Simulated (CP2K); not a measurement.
# AgAu under changes of volume

One of the cells (17.836 Å³/atom); the others are scaled copies at fixed shape and fractional positions:

```
Ag Au
1.0
     2.91800    0.00000    0.00000
     0.00000    2.91800    0.00000
     0.00000    0.00000    4.18952
Ag Au
1 1
Direct
  0.00000 0.00000 0.00000
  0.50000 0.50000 0.50000
```

The cell was built by a generator and needn't be a form met in nature.

| Item | Value |
| --- | --- |
| Program | CP2K 2026.2 |
| Functional | PBE |
| Potentials or basis | POTENTIAL_UZH Ag GTH-PBE-q11, Au GTH-PBE-q11; TZVP-MOLOPT-PBE-GTH basis |
| Density cutoff | 8163 eV |
| k mesh | 9 × 9 × 6 |
| Occupations | fermi-dirac, width 0.05 eV |
| Spin | no spin polarisation |

```csv
volume (Å³/atom),energy over the lowest point (meV/atom),pressure (GPa)
16.766,40.38,10.8
17.123,?,?
17.480,7.48,4.3
17.836,0.97,1.6
18.193,0.00,-0.7
18.550,3.86,-2.7
18.906,11.92,-4.5
```

**Question.** What does the run at 17.123 Å³/atom give?

**Answer.** Energy over the lowest point 20.32 meV/atom; pressure 7.3 GPa.

Worked out: A Birch-Murnaghan fit of order 3 (a polynomial in V^(-2/3)) to the other rows has its minimum at 18.08 Å³/atom with B0 = V·E''(V) = 115 GPa and B' = 5.8 at fixed shape and positions, which overstates the stiffness. It gives 20.31 meV/atom at 17.123 Å³/atom, against the run's 20.32, and -dE/dV = 7.3 GPa, against 7.3.

Energies are extrapolated to zero smearing.

Caveats: with these potentials and basis sets, volumes of gold and of layered tellurides can stand 1.5 % and more from those of plane-wave programs; the basis of atomic orbitals isn't converged, which shifts pressures, moduli and gaps.

Run times: 7 timed runs behind this (PBE single point; inputs of 2 atoms) needed 87 s to 1.8 min of wall time each (median 1.7 min), on one thread of Arm Neoverse V2. Launch command: `OMP_NUM_THREADS=1 cp2k.psmp -i agau_eos.inp -o agau_eos.out`. The hosts were shared, so the times are rough.
